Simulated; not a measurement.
# PbS (rocksalt): from the first guess to the electronic structure

What volume does PbS (rocksalt) take, and is it a metal or an insulator at this level? The pressure is brought towards zero step by step, and the electronic structure follows.

Program: an electronic-structure code. Level of theory: DFT PBE, scalar-relativistic, plane waves, PAW. These are calculated values, not measurements.

2 further runs of the same task are left out: 1 that didn't finish, 1 set aside as unsound or not needed.

## Step 1: The structure to begin with

The structure is cubic, space group Fm-3m (No. 225). The conventional cell has a = 5.950 Å, b = 5.950 Å, c = 5.950 Å, α = 90.00°, β = 90.00°, γ = 90.00°. Pb (site symmetry m-3m) has 6 S at 2.97 Å as nearest neighbours. S (site symmetry m-3m) has 6 Pb at 2.97 Å as nearest neighbours.

Structure file:

```xyz
2
Lattice="0.0000 2.9749 2.9749 2.9749 0.0000 2.9749 2.9749 2.9749 0.0000" Properties=species:S:1:pos:R:3 pbc="T T T"
Pb    2.9749    2.9749    2.9749
S     0.0000    0.0000    0.0000
```

## Step 2: The first run

input.yaml reads:

```yaml
crystal:
  lattice:
    - [0.0, 2.9748517449, 2.9748517449]
    - [2.9748517449, 0.0, 2.9748517449]
    - [2.9748517449, 2.9748517449, 0.0]
  atoms:
    - { symbol: Pb, position: [0.5, 0.5, 0.5] }
    - { symbol: S, position: [0.0, 0.0, 0.0] }
basis:
  ecutwfc: 420
  ecutrho_ratio: 4
kpoints:
  mp_grid: { grid: [10, 10, 10] }
hamiltonian:
  xc: pbe
scf:
  occupations: { method: gaussian, width: 0.05 }
output:
  forces: true
  stress: true
  eigenvalues: true
```

Command:

```bash
$ dft run input.yaml --threads 2 --pin off --max-ram 2662MiB --backend cpu --events-out ev --progress --plain --runs-dir out
```

After this run come: A step to a new volume; A step to a new volume; Bands and density of states at the final cell.

What does the calculation give? Wanted: space group; conventional cell; volume; pressure; gap; Bader charges; highest ELF outside the cores.

As calculated:

```
                     quantity                                                                      value
                  space group                                                            Fm-3m (No. 225)
            conventional cell  a = 6.009 Å, b = 6.009 Å, c = 6.009 Å, α = 90.00°, β = 90.00°, γ = 90.00°
                       volume                                                             27.123 Å³/atom
                     pressure                                                                   0.00 GPa
                          gap                                                0.49 eV on the path, direct
                Bader charges                                                        Pb +1.00; S -1.00 e
highest ELF outside the cores                                                   0.86, about 0.8 Å from S
```

**Reading.** Over the 3 runs shown the cell moved from 26.33 to 27.12 Å³/atom, a change of +3.0 %, where the pressure is zero within 0.01 GPa. The valence top lies at L and the conduction bottom at L, 0.49 eV higher: a direct gap; the top 1 eV of the valence band is led by S 3p (73 % of the projected weight), the lowest 1 eV of the conduction band by Pb 6p (73 % of the projected weight). It is the Kohn-Sham gap of a semilocal functional; such gaps usually fall short of measured ones. The Bader partition leaves Pb most positive, at +1.00 e. A measured lattice constant a of PbS is 5.9362 Å (300 K; a printed reference work, textbook); the calculated 6.009 Å misses it by +1.2 %. The calculation is for 0 K without zero-point motion. Spin–orbit coupling is left out, though the cell holds Pb; in elements this heavy it can shift levels and gaps by tenths of an eV.

**Sources of the measured values.**

From a printed reference work, textbook, for a bulk crystal of PbS at 300 K: lattice constant a 5.9362 Å.

Cost: 4 timed runs behind this (PBE single point; inputs of 2 atoms) took 0.87 to 6.5 s of wall time each, on 2 threads of Arm Neoverse V2. The hosts were shared, and the program was a development build.
